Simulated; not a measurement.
**Is this Zn3CdS4 structure stable?**

It was reached by relaxing an invented guess, and it needn't be the stable form of this composition.

All numbers below come from an electronic-structure code, DFT PBE, scalar-relativistic, plane waves, PAW. Cutoff 420 eV, Γ-centred 8×8×4 mesh (8-atom cell), Gaussian smearing of 0.02 eV, no spin polarisation.

```cif
data_structure
_symmetry_space_group_name_H-M 'P 1'
_symmetry_Int_Tables_number 1
_cell_length_a 3.9214
_cell_length_b 3.9214
_cell_length_c 11.1960
_cell_angle_alpha 90.000
_cell_angle_beta 90.000
_cell_angle_gamma 90.000
_cell_volume 172.17
loop_
_atom_site_label
_atom_site_type_symbol
_atom_site_fract_x
_atom_site_fract_y
_atom_site_fract_z
_atom_site_occupancy
Zn1 Zn 0.50000 0.50000 0.26219 1
Zn2 Zn 0.00000 0.00000 0.50000 1
Zn3 Zn 0.50000 0.50000 0.73781 1
Cd1 Cd 0.00000 0.00000 0.00000 1
S1 S 0.50000 0.00000 0.38115 1
S2 S 0.00000 0.50000 0.61885 1
S3 S 0.50000 0.00000 0.85585 1
S4 S 0.00000 0.50000 0.14415 1
```

The zero of energy is the elements' standard structures at the same level; no fitted shifts are applied.

Task: These tests were run: energy against the elements; phonons on a 2×2×1 q mesh; elastic tensor. What do they show?

Result:

```tsv
test	result
energy against the elements	−0.769 eV/atom
phonons on a 2×2×1 q mesh	no imaginary mode on the mesh, but the interpolation dips to 16i cm⁻¹ between its points
elastic tensor	least eigenvalue 17 GPa
```

It fails none of these tests outright. Other phases of the system weren't compared here, so this isn't yet thermodynamic stability. Undecided within the accuracy: phonons on a 2×2×1 q mesh.

The reference form of S is held partly by dispersion forces, which this level lacks. The run for the phonons used an 8×8×4 k mesh. The run for the elastic tensor used an 8×8×4 k mesh.

Wall time of the runs, where recorded: PBE single point (8 atoms), 4 s; PBE cell relaxation (8 atoms), 20 s; PBE elastic-constant run (8 atoms), 13 min; PBE phonon run, 19 min. They ran on 4 threads of Arm Neoverse V2. Launch command: `dft run input.yaml --threads 4 --pin off --max-ram 8192MiB --backend cpu --events-out ev --progress --plain --runs-dir out`. The times give a sense of scale, and aren't a controlled comparison. The hosts were shared, and the program was a development build.
